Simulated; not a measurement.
## Structures of Zr$_{3}$V: which is lowest?

Plane-wave DFT with scalar-relativistic PAW potentials, cutoff 420 eV, Γ-centred meshes chosen by cell and gap, Gaussian smearing with energies taken to zero width. Every cell was relaxed (cell and atoms) in a run of its own, within the symmetry of its start. Functional: PBE.

Relaxed structures (starts from databases or built by putting these elements on another compound's sites):
A. Pm-3m, 4 atoms in the computed cell, a = 4.387 Å; sites (symmetry × multiplicity) Zr 4/mm.m × 3, V m-3m × 1; start: built
B. Fm-3m, 4 atoms in the computed cell, a = 6.941 Å; sites (symmetry × multiplicity) Zr -43m × 8 + m-3m × 4, V m-3m × 4; start: built

Q: Rank them by energy. Could pressure change the order?

A:
```tsv
structure	group	E − E(lowest) (meV/atom)	V (Å³/atom)	gap on mesh (eV)
B	Fm-3m	0.0	20.90	0.00
A	Pm-3m	49	21.11	0.00
```

B is lowest, 49 meV/atom under A. The lowest is also the densest of these, so pressure wouldn't bring one of the others in at first order. Other structures may lie lower than all of these, and vibrations aren't counted.

Magnetic cells started from one order each; another order can shift an energy by tens of meV per atom.

Cost: of two timed runs behind this (PBE cell relaxation; inputs of 4 atoms), the shorter took 87 s of wall time and the longer 1.7 min, on one thread of Arm Neoverse N1 or Intel Xeon Platinum 8259CL (Skylake/Cascade Lake). The hosts were shared, so the times are rough. The program was a development build.
